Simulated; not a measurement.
Consider a crystal of Lu2ScN3 in space group P6/mmm (No. 191), with Lu on 2c; Sc on 1b; N on 2d and 1a.

Theory: DFT PBE, scalar-relativistic, plane waves, PAW. Cutoff 420 eV, Γ-centred mesh, Gaussian smearing, no spin polarisation.

Energies over the elements count from the elements' standard structures at the same level (N₂ as a molecule), with no fitted energy shifts.

Question: Which cell and coordinates does it relax to?

Answer:

Space group P6/mmm (No. 191). a = 4.784 Å, b = 4.784 Å, c = 4.324 Å, α = 90.00°, β = 90.00°, γ = 120.00°
| atom | site | symmetry | x | y | z |
| --- | --- | --- | --- | --- | --- |
| Lu | 2c | -6m2 | 0.3333 | 0.6667 | 0.0000 |
| Sc | 1b | 6/mmm | 0.0000 | 0.0000 | 0.5000 |
| N | 2d | -6m2 | 0.3333 | 0.6667 | 0.5000 |
| N | 1a | 6/mmm | 0.0000 | 0.0000 | 0.0000 |

Lu has 2 N at 2.16 Å, 3 Lu at 2.76 Å, 3 N at 2.76 Å, 6 N at 3.51 Å and 6 Sc at 3.51 Å; around Sc lie 2 N at 2.16 Å, 6 N at 2.76 Å and 12 Lu at 3.51 Å; N on a site of symmetry -6m2 is surrounded by 2 Lu at 2.16 Å; around N on a site of symmetry 6/mmm lie 2 Sc at 2.16 Å and 6 Lu at 2.76 Å. Another local minimum with the same sites may exist.

Question: And its energy and gap?

Answer: The formation energy is −0.15 eV/atom. The gap on the 12×12×10 mesh of the 6-atom cell is 0 eV (a metal).

The last run used Gaussian smearing of 0.10 eV. A structure relaxed within its symmetry needn't be a true minimum. Another cell of Lu2ScN3 relaxed alike, in P-3m1, lies 1.64 eV/atom lower, so this cell isn't the stable form at this level.

Wall times with 6 atoms in the input, where recorded: PBE single point (2 runs), 8.1 to 29 s each; PBE cell relaxation (3 runs), 99 s to 3.8 min each. They ran on one thread of Arm Neoverse V1. Launch command: `dft run input.yaml --threads 1 --pin off --max-ram 2560MiB --backend cpu --events-out ev --progress --plain --runs-dir out`. This isn't a like-for-like benchmark. The hosts were shared, so the times are rough. The program was a development build.
